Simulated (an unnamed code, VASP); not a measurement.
# TaS2 in VASP and in the unnamed code

```xyz
3
Lattice="3.3079 0.0000 0.0000 -1.6539 2.8647 0.0000 0.0000 0.0000 32.0000" Properties=species:S:1:pos:R:3 pbc="T T T"
Ta    0.0000    0.0000   16.0000
S     0.0000    1.9098   17.5713
S     0.0000    1.9098   14.4287
```

The cell was built by a generator and needn't be a form met in nature.

Alike in both runs: functional PBE; dispersion D3(BJ); k mesh 6 × 6 × 1; occupations gaussian, width 0.1 eV; no spin polarisation.

The unnamed code relaxed the structure, and its values are those at the end. VASP's run is a single point on that final structure, the one shown.

|  | VASP | unnamed code |
| --- | --- | --- |
| version | VASP 6.6.1 | unnamed code |
| potentials or method | VASP PAW PBE potentials, release 64 (Ta_pv, S) | scalar-relativistic, plane waves, PAW |
| plane-wave cutoff (eV) | 520 | 420 |
| valence electrons in the cell | 23 | 25 |

The unnamed code gave:

```
gap on the k mesh at the Fermi level (eV) : none
rms of the force components (eV/Å)        : 0.006
```

Estimate VASP's values.

gap on the k mesh at the Fermi level (eV): none; rms of the force components (eV/Å): 0.003.

A gap of «none» marks a metal or a gap that the smearing closes. The two sets of potentials don't hold the same shells in valence.

Caveats: the k mesh is coarse (spacing up to 0.37 Å⁻¹), so the values aren't converged. The runs have no spin-orbit coupling, so splittings on Ta are missing.
